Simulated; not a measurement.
# Te on Sc(0001): change of the work function, part 3 of 6

How does Te on the hcp site change the work function of Sc(0001) as the layer fills?

Plane-wave DFT, PBE, built-in PAW (the session's first sound run).

So far, work function, upper face (eV): step 2 (the clean slab) 3.59; step 3 (37 atoms, coverage 0.111 ML, cell 3x3) 3.91.

### 4. The covered slab, k-mesh 5×5×1, coverage 0.25 ML

System of this step: Te/Sc(0001). The cell holds 17 atoms: 16 Sc and 1 Te. Its edges and angles: a = 6.620 Å, b = 6.620 Å, c = 28.375 Å, α = 90.0°, β = 90.0°, γ = 60.0°. Vacuum lies along c.

Another coverage, to see how the dipoles act on each other as their distance changes.

Input file input.yaml:

```yaml
crystal:
  lattice:
    - [6.62, 0.0, 0.0]
    - [3.31, 5.733088173, 0.0]
    - [0.0, 0.0, 28.374583645]
  atoms:
    - { symbol: Sc, position: [0.3333333333, 0.3333333333, 0.3171852709] }
    - { symbol: Sc, position: [0.0, 0.0, 0.4101582651] }
    - { symbol: Sc, position: [0.3333333333, 0.3333333333, 0.5024622223] }
    - { symbol: Sc, position: [0.0, 0.0, 0.5908673128] }
    - { symbol: Sc, position: [0.3333333333, 0.8333333333, 0.3171852709] }
    - { symbol: Sc, position: [0.0, 0.5, 0.4101582651] }
    - { symbol: Sc, position: [0.3333333333, 0.8333333333, 0.5024622223] }
    - { symbol: Sc, position: [0.0, 0.5, 0.5908673128] }
    - { symbol: Sc, position: [0.8333333333, 0.3333333333, 0.3171852709] }
    - { symbol: Sc, position: [0.5, 0.0, 0.4101582651] }
    - { symbol: Sc, position: [0.8333333333, 0.3333333333, 0.5024622223] }
    - { symbol: Sc, position: [0.5, 0.0, 0.5908673128] }
    - { symbol: Sc, position: [0.8333333333, 0.8333333333, 0.3171852709] }
    - { symbol: Sc, position: [0.5, 0.5, 0.4101582651] }
    - { symbol: Sc, position: [0.8333333333, 0.8333333333, 0.5024622223] }
    - { symbol: Sc, position: [0.5, 0.5, 0.5908673128] }
    - { symbol: Te, position: [0.3333333333, 0.3333333333, 0.6828147291] }
kpoints:
  mp_grid: { grid: [5, 5, 1] }
hamiltonian:
  xc: pbe
scf:
  occupations: { method: fermi_dirac, width: 0.1 }
  convergence: { dr2_threshold: 1.0e-08 }
efield:
  axis: 3
  dipole_correction: true
  ramp_position: 0.97
  ramp_width: 0.06
relax:
  f_tol: 0.02
  max_steps: 60
  constraints: [{ sites: [0, 1, 4, 5, 8, 9, 12, 13] }]
output:
  bader: true
  dos: { projected: true, e_range: [-8, 4] }
  write_potential: true
  write_density: true
  volumetric_format: npy
  elf: true
```

Launch:

```console
> dft run input.yaml --threads 4 --pin off --max-ram 12288MiB --backend cpu --events-out ev --progress --plain --runs-dir out
```

Numbers of over 12 decimals in the logs are rounded to 6 here.

The log of the run:

```text
[...]
Crystal: 17 atoms, lattice volume = 1076.902 Å³
Basis set: ecut = 420 eV, 20975 PW (Γ), exchange–correlation on 90×90×384 points (8 copies of the dense FFT grid, shifted against one another)
Bands: 116, of which v1, the nominal top of the filled ones, is band 96 counted from 1 (95 counted from 0)
Symmetry: 6 space group operations
[...]
k-points: 5 of 25 (time reversal used)
[...]
SCF iter   1: F=—  HF=-41149.932316 eV  |F-HF|=—  |Δ(HF+E_count)|=         —  Δρ=3.45e-3  dr2=1.84e0  ethr=1.77e-3  p=-0.223 e·Å  D=-3.74e-2 V/Å  ΔV_dip=1.06 eV  dr2_dipole=4.87e-1  V_vac-E_F(+/−)=4.60/3.54 eV  ⟨swp⟩=10.6  Hψ=3127  notcnv=0
[...]
SCF iter  11: F=-41149.898430 eV  HF=-41149.898430 eV  |F-HF|=1.89e-9  |Δ(HF+E_count)|=   4.95e-8  Δρ=2.19e-7  dr2=1.34e-9  ethr=5.21e-12  p=-0.239 e·Å  D=-4.02e-2 V/Å  ΔV_dip=1.14 eV  dr2_dipole=3.30e-11  V_vac-E_F(+/−)=4.79/3.65 eV  ⟨swp⟩=11.0  Hψ=4038  notcnv=0
SCF 1 converged in 11 iterations: F = -41149.898430 eV  dr2 = 1.34e-9
  Residual-converged pass: ⟨swp⟩=1.2  Hψ=605  notcnv=0  max |occ|·‖R‖ = 7.0e-9 eV (tolerance 1.0e-8 eV)  dr2=1.34e-9  dr2_onsite=3.05e-11  max |Δocc| = 1.0e-11
[...]
relax step   1: F+E_penalty+E_count = -41149.89842978 eV  Δ(F+E_penalty+E_count) = +0.000e0 eV  max|allowed force component| = 2.074e0 eV/Å  Δτ_max = 0.0000 Å  (11 SCF iters, accepted)
[...]
SCF iter  10: F=-41150.322989 eV  HF=-41150.322989 eV  |F-HF|=2.08e-9  |Δ(HF+E_count)|=   1.10e-8  Δρ=3.03e-7  dr2=2.52e-9  ethr=5.21e-12  p=-0.172 e·Å  D=-2.89e-2 V/Å  ΔV_dip=0.82 eV  dr2_dipole=1.91e-14  V_vac-E_F(+/−)=4.47/3.65 eV  ⟨swp⟩=10.0  Hψ=3824  notcnv=0
SCF 2 converged in 10 iterations: F = -41150.322989 eV  dr2 = 2.52e-9
relax step   2: F+E_penalty+E_count = -41150.32298906 eV  Δ(F+E_penalty+E_count) = -4.246e-1 eV  max|allowed force component| = 1.112e0 eV/Å  Δτ_max = 0.1952 Å  (10 SCF iters, accepted)
SCF iter   1: F=—  HF=-41150.381179 eV  |F-HF|=—  |Δ(HF+E_count)|=         —  Δρ=2.07e-3  dr2=3.54e-1  ethr=9.04e-4  p=-0.172 e·Å  D=-2.89e-2 V/Å  ΔV_dip=0.82 eV  dr2_dipole=8.06e-2  V_vac-E_F(+/−)=4.48/3.66 eV  ⟨swp⟩=3.8  Hψ=998  notcnv=0
[...]
SCF iter  10: F=-41150.362165 eV  HF=-41150.362165 eV  |F-HF|=2.60e-9  |Δ(HF+E_count)|=   1.11e-8  Δρ=2.41e-7  dr2=1.29e-9  ethr=5.21e-12  p=-0.164 e·Å  D=-2.75e-2 V/Å  ΔV_dip=0.78 eV  dr2_dipole=4.96e-12  V_vac-E_F(+/−)=4.43/3.65 eV  ⟨swp⟩=9.6  Hψ=3778  notcnv=0
SCF 3 converged in 10 iterations: F = -41150.362165 eV  dr2 = 1.29e-9
relax step   3: F+E_penalty+E_count = -41150.36216485 eV  Δ(F+E_penalty+E_count) = -3.918e-2 eV  max|allowed force component| = 8.168e-1 eV/Å  Δτ_max = 0.1057 Å  (10 SCF iters, accepted)
[...]
relax step   4: F+E_penalty+E_count = -41150.40042460 eV  Δ(F+E_penalty+E_count) = -3.826e-2 eV  max|allowed force component| = 6.985e-1 eV/Å  Δτ_max = 0.1697 Å  (10 SCF iters, accepted)
[...]
relax step   5: F+E_penalty+E_count = -41150.43349432 eV  Δ(F+E_penalty+E_count) = -3.307e-2 eV  max|allowed force component| = 1.036e-1 eV/Å  Δτ_max = 0.0679 Å  (9 SCF iters, accepted)
SCF iter   1: F=—  HF=-41150.434524 eV  |F-HF|=—  |Δ(HF+E_count)|=         —  Δρ=2.13e-4  dr2=2.29e-3  ethr=1.11e-5  p=-0.130 e·Å  D=-2.19e-2 V/Å  ΔV_dip=0.62 eV  dr2_dipole=1.69e-5  V_vac-E_F(+/−)=4.27/3.65 eV  ⟨swp⟩=2.0  Hψ=871  notcnv=0
[...]
SCF iter   7: F=-41150.434296 eV  HF=-41150.434296 eV  |F-HF|=5.70e-9  |Δ(HF+E_count)|=   4.12e-8  Δρ=5.43e-7  dr2=5.48e-9  ethr=5.21e-12  p=-0.126 e·Å  D=-2.12e-2 V/Å  ΔV_dip=0.60 eV  dr2_dipole=3.09e-11  V_vac-E_F(+/−)=4.25/3.65 eV  ⟨swp⟩=10.2  Hψ=3830  notcnv=0
SCF 6 converged in 7 iterations: F = -41150.434296 eV  dr2 = 5.48e-9
relax step   6: F+E_penalty+E_count = -41150.43429634 eV  Δ(F+E_penalty+E_count) = -8.020e-4 eV  max|allowed force component| = 4.569e-3 eV/Å  Δτ_max = 0.0113 Å  (7 SCF iters, accepted)
[...]
SCF converged after 7 iterations
Free energy (F): -41150.434296 eV
[...]
Internal energy: -41149.287742 eV  (E = F + TS)
E sigma→0 (E₀):  -41149.861019 eV
Entropy (-TS):   -1.146554 eV (-67.444 meV/atom)
Fermi energy:    1.413636 eV
Dipole field:    D = -0.021229 V/Å  (p = -0.126342 e·Å, saw-weighted, corrected)
Work function:   Φ+ = 4.2520 eV   Φ− = 3.6496 eV
[...]
--- Forces (eV/Å), atoms counted from 1 ---
  atom   1  Sc     0.00000000     0.00000000     0.26328798
  atom   2  Sc    -0.00000000    -0.00000000    -0.18578481
  atom   3  Sc    -0.00000000     0.00000000    -0.00225214
  atom   4  Sc    -0.00000000    -0.00000000    -0.00076509
  atom   5  Sc    -0.00239299     0.00138159     0.23428994
  atom   6  Sc    -0.01297253     0.00748970    -0.25975329
  atom   7  Sc     0.00199825    -0.00115369     0.00000364
  atom   8  Sc    -0.00093813     0.00054163    -0.00088546
  atom   9  Sc     0.00000000    -0.00276318     0.23428994
  atom  10  Sc    -0.00000000    -0.01497939    -0.25975329
  atom  11  Sc    -0.00000000     0.00230738     0.00000364
  atom  12  Sc    -0.00000000    -0.00108326    -0.00088546
  atom  13  Sc     0.00239299     0.00138159     0.23428994
  atom  14  Sc     0.01297253     0.00748970    -0.25975329
  atom  15  Sc    -0.00199825    -0.00115369     0.00000364
  atom  16  Sc     0.00093813     0.00054163    -0.00088546
  atom  17  Te     0.00000000     0.00000000     0.00456911
  max |Σ_I F_I| component: 1.95e-5 eV/Å
--- Band table (eV; the first three rows and the last of 5) ---
  k-point 0: bands = [... 92 lower, 1.1708, 1.1708, 1.1945, 1.2464, 1.2920, 1.2920, 1.5052, 1.8894, ... 16 higher]
  k-point 1: bands = [... 92 lower, 1.2287, 1.2587, 1.2711, 1.3204, 1.3211, 1.3616, 1.5155, 1.8096, ... 16 higher]
  k-point 2: bands = [... 92 lower, 1.2740, 1.2950, 1.3905, 1.4058, 1.4165, 1.4945, 1.5708, 1.6024, ... 16 higher]
  k-point 4: bands = [... 92 lower, 1.2764, 1.2999, 1.3811, 1.4334, 1.4653, 1.5269, 1.5586, 1.5964, ... 16 higher]
--- Relaxed structure (6 steps of the walk, 6 accepted, 0 SCFs on fresh bases) ---
  F+E_penalty+E_count = -41150.43429634 eV   max|allowed force component| = 4.569e-3 eV/Å
  atoms:
    - { symbol: Sc, position: [0.333333, 0.333333, 0.3171852709] }
    - { symbol: Sc, position: [1.632680918509386e-17, 1.6326809185093856e-17, 0.410158] }
    - { symbol: Sc, position: [0.333333, 0.333333, 0.500069] }
    - { symbol: Sc, position: [1.6922571625886482e-17, 1.6326809185093856e-17, 0.591952] }
    - { symbol: Sc, position: [0.333333, 0.833333, 0.3171852709] }
    - { symbol: Sc, position: [0.0, 0.500000, 0.410158] }
    - { symbol: Sc, position: [0.330804, 0.834598, 0.503333] }
    - { symbol: Sc, position: [0.00607263, 0.496964, 0.590525] }
    - { symbol: Sc, position: [0.833333, 0.333333, 0.3171852709] }
    - { symbol: Sc, position: [0.500000, 1.6326809185093856e-17, 0.410158] }
    - { symbol: Sc, position: [0.834598, 0.330804, 0.503333] }
    - { symbol: Sc, position: [0.496964, 0.00607263, 0.590525] }
    - { symbol: Sc, position: [0.833333, 0.833333, 0.3171852709] }
    - { symbol: Sc, position: [0.5, 0.500000, 0.410158] }
    - { symbol: Sc, position: [0.834598, 0.834598, 0.503333] }
    - { symbol: Sc, position: [0.496964, 0.496964, 0.590525] }
    - { symbol: Te, position: [0.333333, 0.333333, 0.668226] }
--- Bader charges: 17 sites ---
  site symbol  charge [e]  shift [e] shared [e]
     0     Sc     -0.1208     0.0000    -0.1643
     1     Sc      0.3113     0.0000     0.1568
     2     Sc      0.2456     0.0000     0.0513
     3     Sc     -0.4733     0.0000    -0.4823
     4     Sc     -0.0927     0.0000    -0.1354
     5     Sc      0.2876     0.0000     0.1124
     6     Sc      0.4348     0.0000     0.1755
     7     Sc      0.4341     0.0000     0.3983
     8     Sc     -0.0927     0.0000    -0.1354
     9     Sc      0.2876     0.0000     0.1124
    10     Sc      0.4348     0.0000     0.1755
    11     Sc      0.4341     0.0000     0.3982
    12     Sc     -0.0926     0.0000    -0.1354
    13     Sc      0.2876     0.0000     0.1124
    14     Sc      0.4348     0.0000     0.1755
    15     Sc      0.4341     0.0000     0.3982
    16     Te     -1.2140     0.0001    -1.2140
  maxima off the nuclei: 9, with 1.9404 electrons
[...]
charge, to which what the maxima have on the atom's side is counted
  estimated error of the sums over rays = 8.3e-4 e
```

Wall time 2.9 min (4 threads of Arm Neoverse V1, shared host); peak memory 2.9 GiB; 11 min of CPU time.

The steps of the relaxation:

| step | energy less that of the first step (eV) | largest force component (eV/Å) |
| --- | --- | --- |
| 1 | 0.0000 | 2.0743 |
| 2 | -0.4246 | 1.1120 |
| 3 | -0.4637 | 0.8168 |
| 4 | -0.5020 | 0.6985 |
| 5 | -0.5351 | 0.1036 |
| 6 | -0.5359 | 0.0046 |

The run keeps the 6 symmetry operations that it works with, so distortions that break them were not tested.

The atoms that moved most (Å):

| atom | dx | dy | dz | length |
| --- | --- | --- | --- | --- |
| Te17 | 0.000 | 0.000 | -0.414 | 0.414 |
| Sc3 | 0.000 | 0.000 | -0.068 | 0.068 |
| Sc16 | -0.030 | -0.017 | -0.010 | 0.036 |
| Sc12 | 0.000 | 0.035 | -0.010 | 0.036 |
| Sc8 | 0.030 | -0.017 | -0.010 | 0.036 |
| Sc4 | 0.000 | 0.000 | 0.031 | 0.031 |
| Sc7 | -0.013 | 0.007 | 0.025 | 0.029 |
| Sc11 | 0.000 | -0.015 | 0.025 | 0.029 |

The relaxed structure:

```
Sc Te
1.0
     6.62000    0.00000    0.00000
     3.31000    5.73309    0.00000
     0.00000    0.00000   28.37458
Sc Te
16 1
Direct
  0.33333 0.33333 0.31719
  0.00000 0.00000 0.41016
  0.33333 0.33333 0.50007
  0.00000 0.00000 0.59195
  0.33333 0.83333 0.31719
  0.00000 0.50000 0.41016
  0.33080 0.83460 0.50333
  0.00607 0.49696 0.59052
  0.83333 0.33333 0.31719
  0.50000 0.00000 0.41016
  0.83460 0.33080 0.50333
  0.49696 0.00607 0.59052
  0.83333 0.83333 0.31719
  0.50000 0.50000 0.41016
  0.83460 0.83460 0.50333
  0.49696 0.49696 0.59052
  0.33333 0.33333 0.66823
```

This step gave:

```yaml
energy_at_zero_smearing: -41149.8610 eV
work_function_upper_face: 4.252 eV
work_function_lower_face: 3.650 eV
dipole_along_the_normal: -0.1263 e·Å
step_between_the_vacuum_levels: 0.6024 eV
```

The density of states has structure finer than the step of the table below, so its rows give means over 0.25 eV, whole bins alone (the curve runs from -8 to 0.75 eV). Peaks (eV: height): -0.780: 38.6, -0.450: 37.4, -0.120: 48.0, -0.030: 121, 0.090: 48.6, 0.270: 62.2, 0.450: 65.1.

Density of states against energy, zero at the Fermi level; means over each step:

energy (eV), density of states (states/eV a cell) and a bar:
```
    -5.00          0 
    -4.75          1 #
    -4.50          1 #
    -4.25          2 #
    -4.00          3 ##
    -3.75          3 ##
    -3.50          5 ###
    -3.25          2 #
    -3.00         10 #######
    -2.75         10 #######
    -2.50         10 ######
    -2.25          9 ######
    -2.00          5 ###
    -1.75         13 #########
    -1.50         11 ########
    -1.25         15 ##########
    -1.00         16 ##########
    -0.75         21 ##############
    -0.50         17 ###########
    -0.25         27 ##################
     0.00         45 ##############################
     0.25         30 ####################
     0.50         28 ###################
```

Projected DOS per atom over height of the atomic layer and energy from the Fermi level. Layers: Sc4 Sc4 Sc4 Sc4 Te from below.

Ten even steps from '_' (0.00 states/eV) to '@' (4.00 states/eV), each cell a mean:
```
++::::++..
**--::==__
++======__
::::::::__
::::::::..
..........
........::
......__--
______..@@
______..##
________..
__________
__________
__________
__________
__________
__________
__________
__________
__________
__________
__________
```
Columns: height of the atomic layer (Å) from 9 to 19.0 (not evenly spaced); rows upwards: energy from the Fermi level (eV) from -7.96 to 0.745.

Valence density in the ca plane at fractional y = 0.331, with atoms of Sc and Te within 0.2 Å of it. It is the smooth field of the valence electrons, not physical close to the nuclei.

Ten steps, logarithmic in the rise over the least value, from '0' (0 e/Å³) to '9' (15 e/Å³), each cell a mean:
```
11111111111344211111100000000000000000000000
21111111113677421111100000000000000000000000
31111111114788621111100000000000000000000000
31111111114787521111100000000000000000000000
21111111112565311111100000000000000000000000
11111111111222111111100000000000000000000000
11112221111111111122210000000000000000000000
11112221111111111123211111100000000000000000
11111211111111111122211222211000000000000000
11111111112443211111112344431000000000000000
21111111124776411111123478742100000000000000
31111111125887521111123589953100000000000000
31111111125787411111123589852100000000000000
21111111113565211111112356532100000000000000
11111111111222111111112233321000000000000000
11112221111111111122211111110000000000000000
11112221111111111123211110000000000000000000
11111211111111111122110000000000000000000000
```
Columns run along c (16.0 Å, from fractional 0.35 to 0.91 of the cell), rows up along a (6.6 Å). Atoms in or near the plane, at fractional coordinates: Sc at (0.50, 0.33), Sc at (0.50, 0.83), Te at (0.67, 0.33).

ELF in the ca plane at fractional y = 0.331, with atoms of Sc and Te within 0.2 Å of it. It is the smooth field of the valence electrons, not physical close to the nuclei.

Values, 10 rows by 16 columns, each cell a mean:
```
0.25 0.36 0.36 0.23 0.55 0.25 0.42 0.34 0.17 0.07 0.03 0.01 0.00 0.00 0.00 0.00
0.30 0.71 0.66 0.33 0.45 0.41 0.70 0.76 0.34 0.03 0.00 0.00 0.00 0.00 0.00 0.00
0.25 0.37 0.36 0.23 0.56 0.25 0.43 0.34 0.17 0.07 0.03 0.01 0.00 0.00 0.00 0.00
0.38 0.13 0.14 0.37 0.19 0.32 0.16 0.12 0.23 0.42 0.28 0.07 0.01 0.00 0.00 0.00
0.38 0.14 0.15 0.35 0.19 0.36 0.18 0.15 0.56 0.69 0.63 0.23 0.02 0.00 0.00 0.00
0.25 0.37 0.38 0.23 0.56 0.25 0.36 0.30 0.53 0.38 0.73 0.40 0.05 0.00 0.00 0.00
0.30 0.72 0.68 0.38 0.45 0.38 0.60 0.51 0.36 0.10 0.70 0.46 0.06 0.00 0.00 0.00
0.25 0.37 0.38 0.24 0.56 0.25 0.36 0.30 0.53 0.38 0.73 0.40 0.05 0.00 0.00 0.00
0.37 0.13 0.14 0.34 0.18 0.36 0.17 0.14 0.57 0.68 0.63 0.24 0.03 0.00 0.00 0.00
0.38 0.14 0.15 0.38 0.19 0.33 0.17 0.13 0.23 0.43 0.29 0.08 0.01 0.00 0.00 0.00
```
Columns run along c (16.0 Å, from fractional 0.35 to 0.91 of the cell), rows up along a (6.6 Å). Atoms in or near the plane, at fractional coordinates: Sc at (0.50, 0.33), Sc at (0.50, 0.83), Te at (0.67, 0.33).

Electrostatic potential energy in the ca plane at fractional y = 0.331, with atoms of Sc and Te within 0.2 Å of it. With pseudopotentials it is smooth inside the atoms' cores, unlike the true potential.

Ten even steps from '0' (-26 eV) to '9' (6 eV), each cell a mean:
```
78988788886323578887888999999999999999999999
58999899873000268998899999999999999999999999
37999999861000058999999999999999999999999999
47999999872000168999999999999999999999999999
68988888885101478888889999999999999999999999
88887778887656788877788999999999999999999999
99876567899888898765678999999999999999999999
99875567899888998754578999999999999999999999
89876678888777898765678876789999999999999999
78988888886323688877787533358999999999999999
58999999862000378988886379836999999999999999
37999999851000268999985599945899999999999999
47999999861000278998885499936899999999999999
68988888874102588888887346437999999999999999
88887778887656788876788754579999999999999999
99876567898888898755578888899999999999999999
99875567899888998754578999999999999999999999
89876678898777888766678999999999999999999999
```
Columns run along c (16.0 Å, from fractional 0.35 to 0.91 of the cell; values clipped at the 3rd and 97th percentile), rows up along a (6.6 Å). Atoms in or near the plane, at fractional coordinates: Sc at (0.50, 0.33), Sc at (0.50, 0.83), Te at (0.67, 0.33).

The relaxation took 6 steps and lowered the energy by 0.54 eV; the largest force on the free atoms ends at 0.0046 eV/Å.

By hand: a sheet of dipoles makes a step −p/(ε₀A) in the electron's potential. With e/ε₀ = 180.95 V·Å, p = -0.1263 e·Å and A = 37.95 Å², that is −180.95 × (-0.1263) / 37.95 = +0.602 eV, and the two vacuum levels of the run differ by +0.602 eV.

The covered face has 4.25 eV, +0.66 eV against the clean one; the bare back face has moved by +0.00 eV, a measure of how thin the slab is.

[end of part 3 of 6]

[Logs are printed without paths, hosts, clocks, repeated set-up lines and the standing remarks that a program may print on its own settings, such as how far it seeks lower states.]

[Hosts, paths, dates, database ids (printed as entryN), source tags and the programs' standing remarks are cut or masked in the printed files.]

[Maps of the electrostatic potential energy from the program leave out the sawtooth potential of an applied field or a dipole correction, so their vacuum need not be flat; planar profiles and work functions include it.]

[The density of states shown here was stored with 400 of the rows of the run's finer table, so its peaks can read low, often by over a quarter, or be missed, and its means over a window can be off by a tenth or more.]
